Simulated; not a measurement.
Molecular dynamics on a 2×2×2 supercell (16 atoms) of TlCl (rocksalt), relaxed with r2SCAN. Forces come from r2SCAN in a PAW code: Langevin thermostat and barostat (NPT), 300 K, steps of 1.5 fs. Classical nuclei, no spin polarisation; a few dozen steps show the first response, not equilibrium. The structure comes from a prototype and may be hypothetical.

```yaml
crystal:
  lattice:
    - [0.0, 6.4327120264, 6.4327120264]
    - [6.4327120264, 0.0, 6.4327120264]
    - [6.4327120264, 6.4327120264, 0.0]
  atoms:
    - { symbol: Tl, position: [0.0, 0.0, 0.0] }
    - { symbol: Cl, position: [0.25, 0.25, 0.25] }
    - { symbol: Tl, position: [0.0, 0.0, 0.5] }
    - { symbol: Cl, position: [0.25, 0.25, 0.75] }
    - { symbol: Tl, position: [0.0, 0.5, 0.0] }
    - { symbol: Cl, position: [0.25, 0.75, 0.25] }
    - { symbol: Tl, position: [0.0, 0.5, 0.5] }
    - { symbol: Cl, position: [0.25, 0.75, 0.75] }
    - { symbol: Tl, position: [0.5, 0.0, 0.0] }
    - { symbol: Cl, position: [0.75, 0.25, 0.25] }
    - { symbol: Tl, position: [0.5, 0.0, 0.5] }
    - { symbol: Cl, position: [0.75, 0.25, 0.75] }
    - { symbol: Tl, position: [0.5, 0.5, 0.0] }
    - { symbol: Cl, position: [0.75, 0.75, 0.25] }
    - { symbol: Tl, position: [0.5, 0.5, 0.5] }
    - { symbol: Cl, position: [0.75, 0.75, 0.75] }
kpoints:
  mp_grid: { grid: [2, 2, 2] }
hamiltonian:
  xc: r2scan
scf:
  occupations: { method: fermi_dirac, width: 0.026 }
md:
  ensemble: npt_langevin
  temperature: 300
  timestep: 1.5
  n_steps: 30
  initial_velocities: maxwell_boltzmann
  seed: 4565
```

Run as `dft run input.yaml --threads 4 --pin off --max-ram 3686MiB --backend cpu --events-out ev --progress --plain --runs-dir out`. It ended after 7.6 min on 4 threads of Arm Neoverse V1 (shared host), load about 0.8 per core; peak host memory 3 GiB.

| step | t (fs) | T (K) | free energy F from step 0 (meV/atom) | kinetic energy (meV/atom) | pressure (GPa) | volume (Å³/atom) | largest force (eV/Å) |
| --- | --- | --- | --- | --- | --- | --- | --- |
| 0 | 0 | 281 | 0.0 | 36.4 | 0.19 | 33.27 | 0.00 |
| 1 | 1.5 | 269 | 0.0 | 34.8 | 0.18 | 33.27 | 0.01 |
| 2 | 3 | 250 | 0.1 | 32.4 | 0.17 | 33.27 | 0.03 |
| 3 | 4.5 | 261 | 0.1 | 33.7 | 0.18 | 33.27 | 0.04 |
| 4 | 6 | 253 | 0.3 | 32.7 | 0.19 | 33.26 | 0.05 |
| 5 | 7.5 | 273 | 0.4 | 35.2 | 0.20 | 33.25 | 0.06 |
| 6 | 9 | 282 | 0.5 | 36.5 | 0.20 | 33.26 | 0.08 |
| 7 | 10.5 | 285 | 0.7 | 36.8 | 0.20 | 33.27 | 0.09 |
| 8 | 12 | 272 | 0.9 | 35.2 | 0.19 | 33.28 | 0.10 |
| 9 | 13.5 | 283 | 1.1 | 36.6 | 0.19 | 33.30 | 0.11 |
| 10 | 15 | 269 | 1.3 | 34.8 | 0.17 | 33.33 | 0.12 |
| 11 | 16.5 | 256 | 1.5 | 33.1 | 0.15 | 33.35 | 0.13 |
| 12 | 18 | 284 | 1.7 | 36.7 | 0.15 | 33.37 | 0.14 |
| 13 | 19.5 | 266 | 2.0 | 34.4 | 0.14 | 33.38 | 0.15 |
| 14 | 21 | 259 | 2.2 | 33.5 | 0.13 | 33.40 | 0.16 |
| 15 | 22.5 | 278 | 2.5 | 35.9 | 0.14 | 33.41 | 0.17 |
| 16 | 24 | 287 | 2.7 | 37.0 | 0.13 | 33.43 | 0.18 |
| 17 | 25.5 | 287 | 3.0 | 37.1 | 0.13 | 33.45 | 0.19 |
| 18 | 27 | 267 | 3.3 | 34.4 | 0.12 | 33.46 | 0.20 |
| 19 | 28.5 | 246 | 3.7 | 31.9 | 0.10 | 33.48 | 0.21 |
| 20 | 30 | 223 | 4.0 | 28.9 | 0.08 | 33.51 | 0.22 |
| 21 | 31.5 | 213 | 4.3 | 27.5 | 0.07 | 33.53 | 0.23 |
| 22 | 33 | 218 | 4.6 | 28.2 | 0.07 | 33.54 | 0.24 |
| 23 | 34.5 | 203 | 5.0 | 26.3 | 0.06 | 33.56 | 0.25 |
| 24 | 36 | 213 | 5.2 | 27.5 | 0.05 | 33.58 | 0.26 |
| 25 | 37.5 | 211 | 5.5 | 27.3 | 0.04 | 33.61 | 0.26 |
| 26 | 39 | 221 | 5.8 | 28.6 | 0.03 | 33.64 | 0.27 |
| 27 | 40.5 | 203 | 6.1 | 26.3 | 0.01 | 33.66 | 0.27 |

The temperature starts at 281 K, is lowest at step 23 (203 K, 34.5 fs) and ends at 203 K. The thermostat hasn't had time to restore it. The job's limit cut the run after 27 of 30 steps.

Positions (Å) and forces (eV/Å) at step 27:
```
cell (Å): 0.000 6.458 6.458; 6.458 0.000 6.458; 6.458 6.458 0.000
Tl   0.111  -0.048  -0.036    -0.203   0.020   0.095
Cl   3.202   3.197   3.211     0.042  -0.048   0.115
Tl   3.225   3.238  -0.004    -0.037   0.037   0.062
Cl   6.288   6.577   3.200     0.138  -0.101   0.063
Tl   3.273  -0.019   3.162    -0.083   0.011   0.168
Cl   6.440   3.133   6.479    -0.046   0.014  -0.063
Tl   6.451   3.194   3.280    -0.040   0.048  -0.012
Cl   9.774   6.378   6.356    -0.095   0.123   0.113
Tl  -0.021   3.271   3.283     0.011  -0.047  -0.111
Cl   3.192   6.439   6.552     0.185  -0.045  -0.197
Tl   3.211   6.467   3.264    -0.012  -0.074  -0.101
Cl   6.431   9.545   6.422     0.046   0.045   0.097
Tl   3.195   3.191   6.460     0.067  -0.093  -0.005
Cl   6.424   6.462   9.743    -0.055   0.133  -0.122
Tl   6.415   6.470   6.374     0.090  -0.108   0.033
Cl   9.648   9.577   9.776    -0.007   0.085  -0.133
```
